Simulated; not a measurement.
This RbLuS₂ structure is the end of a relaxation. The cell was found from a structure generator's guess, not taken from experiment.

Theory: DFT PBE, scalar-relativistic, plane waves, PAW. Cutoff 420 eV, Γ-centred mesh, Gaussian smearing, no spin polarisation.

```yaml
crystal:
  lattice:
    - [4.81429, 0.00000, 0.00000]
    - [-2.40715, 4.16930, 0.00000]
    - [0.00000, 0.00000, 7.32627]
  atoms:
    - { symbol: Rb, position: [0.00000, 0.00000, 0.00000] }
    - { symbol: Lu, position: [0.00000, 0.00000, 0.50000] }
    - { symbol: S, position: [0.33333, 0.66667, 0.50000] }
    - { symbol: S, position: [0.66667, 0.33333, 0.50000] }
```

Energies over the elements count from the elements' standard structures at the same level, with no fitted energy shifts.

Task: Find its symmetry and describe it.

Result: P6/mmm (No. 191). Conventional cell: a = 4.814 Å, c = 7.326 Å. Rb has 2 Lu at 3.66 Å; Lu is surrounded by 6 S at 2.78 Å and 2 Rb at 3.66 Å; around S lie 3 Lu at 2.78 Å and 3 S at 2.78 Å.

Task: What is its formation energy per atom?

Result: −0.57 eV/atom.

Task: Is it a metal?

Result: Yes, bands cross the Fermi level on the 12×12×6 mesh.

The last run used a 12×12×6 mesh (in the run's order of axes) for its 4-atom cell and Gaussian smearing of 0.10 eV. The reference form of S is held partly by dispersion forces, which this level lacks. A structure relaxed within its symmetry needn't be a true minimum. Another cell of RbLuS2 relaxed alike, in P4/mmm, lies 0.64 eV/atom lower, so this cell isn't the stable form at this level.

Wall times with 4 atoms in the input, where recorded: PBE single point, 3.2 s; PBE cell relaxation (3 runs), 18 to 60 s each. They ran on one thread of Arm Neoverse V1 or Intel Xeon 6975P-C (Granite Rapids). Launch command: `dft run input.yaml --threads 1 --pin off --max-ram 2048MiB --backend cpu --events-out ev --progress --plain --runs-dir out`. This isn't a like-for-like benchmark. The hosts were shared, and the program was a development build.
